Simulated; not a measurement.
## Relaxing Cs3Sn

All numbers below come from an electronic-structure code, DFT PBE, scalar-relativistic, plane waves, PAW. Cutoff 420 eV, Γ-centred k mesh, Gaussian smearing, no spin polarisation in the final step.

Cs3Sn was placed on the Cu3Au (L1_2) structure type (Pm-3m, No. 221), with Sn in place of Au, Cs in place of Cu, at a guessed volume.

```
Cs Sn
1.0
     5.41092    0.00000    0.00000
     0.00000    5.41092    0.00000
     0.00000    0.00000    5.41092
Cs Sn
3 1
Direct
  0.00000 0.50000 0.50000
  0.50000 0.00000 0.50000
  0.50000 0.50000 0.00000
  0.00000 0.00000 0.00000
```

Cell and atoms relax at zero pressure; the relaxation can't lower the symmetry of the start. After a coarse first stage the cell is made exact in the group found at 0.06 Å.

Energies over the elements count from the elements' standard structures at the same level, with no empirical corrections.

Q: Describe the relaxed structure.

A: It keeps Pm-3m (No. 221). The result has the Cu3Au (L1_2) structure. Conventional cell: a = 6.215 Å. Cs has 4 Sn at 4.39 Å and 8 Cs at 4.39 Å; Sn is coordinated by 12 Cs at 4.39 Å.

```xyz
4
Lattice="6.2152 0.0000 0.0000 0.0000 6.2152 0.0000 0.0000 0.0000 6.2152" Properties=species:S:1:pos:R:3 pbc="T T T"
Cs    0.0000    3.1076    3.1076
Cs    3.1076    0.0000    3.1076
Cs    3.1076    3.1076    0.0000
Sn    0.0000    0.0000    0.0000
```

Q: What are its volume, energy, density and gap?

A: The volume per atom is 60.02 Å³ and the density is 3.58 g/cm³. The energy over the elements is 0.10 eV/atom and the gap on the 8×8×8 mesh is 0 eV (a metal).

The final run used a 8×8×8 mesh on its 4-atom cell and 0.10 eV smearing. For metals, differences of a few meV/atom aren't resolved. A later test with randomly moved atoms came back to it.

Cost: 5 runs of about 9 core-minutes in all, on Arm Neoverse V1 (shared hosts).